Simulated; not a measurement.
Ribbons are cut from the relaxed MoS2 monolayer (P-6m2, bond 2.41 Å, gap on the mesh 1.66 eV); N counts dimer lines (armchair) or zigzag chains, and the edge energy is per length, the mean of both edges over the sheet.

Theory: DFT PBE, scalar-relativistic, plane waves, PAW.

Cutoff 420 eV; k points 1×1×6 on the computed 15-atom cell (Γ-centred); Gaussian smearing, width 0.05 eV; no spin polarisation.

Start (armchair, N = 5):

```xyz
15
Lattice="15.4000 0.0000 0.0000 0.0000 12.4000 0.0000 0.0000 0.0000 5.5160" Properties=species:S:1:pos:R:3 pbc="T T T"
Mo   10.8847    6.2000    1.8387
Mo    7.7000    6.2000    1.8387
Mo    9.2923    6.2000    4.5967
Mo    4.5153    6.2000    1.8387
Mo    6.1077    6.2000    4.5967
S     9.2923    7.7627    0.9193
S    10.8847    7.7627    3.6774
S     6.1077    7.7627    0.9193
S     7.7000    7.7627    3.6774
S     4.5153    7.7627    3.6774
S     9.2923    4.6373    0.9193
S    10.8847    4.6373    3.6774
S     6.1077    4.6373    0.9193
S     7.7000    4.6373    3.6774
S     4.5153    4.6373    3.6774
```

**Question.** What does the relaxation give?

**Answer.** The free energy falls by 54 meV/atom.

- edge energy (eV/Å): 0.720
- period (Å): 5.443
- gap on the mesh (eV): 0.52

Relaxed structure:
```yaml
crystal:
  lattice:
    - [15.40000, 0.00000, 0.00000]
    - [0.00000, 12.40000, 0.00000]
    - [0.00000, 0.00000, 5.44272]
  atoms:
    - { symbol: Mo, position: [0.69517, 0.50000, 0.35501] }
    - { symbol: Mo, position: [0.50000, 0.50000, 0.32168] }
    - { symbol: Mo, position: [0.60920, 0.50000, 0.84150] }
    - { symbol: Mo, position: [0.30483, 0.50000, 0.35501] }
    - { symbol: Mo, position: [0.39080, 0.50000, 0.84150] }
    - { symbol: S, position: [0.60294, 0.62938, 0.16137] }
    - { symbol: S, position: [0.71248, 0.62555, 0.65912] }
    - { symbol: S, position: [0.39706, 0.62938, 0.16137] }
    - { symbol: S, position: [0.50000, 0.62108, 0.66834] }
    - { symbol: S, position: [0.28752, 0.62555, 0.65912] }
    - { symbol: S, position: [0.60294, 0.37062, 0.16137] }
    - { symbol: S, position: [0.71248, 0.37445, 0.65912] }
    - { symbol: S, position: [0.39706, 0.37062, 0.16137] }
    - { symbol: S, position: [0.50000, 0.37892, 0.66834] }
    - { symbol: S, position: [0.28752, 0.37445, 0.65912] }
```

Edges run without spin may have a lower magnetic state.

Time: 110 s on 4 threads of Intel(R) Xeon(R) Platinum 8375C CPU @ 2.90GHz (Ice Lake), with other jobs on the host, peak memory 1.8 GiB.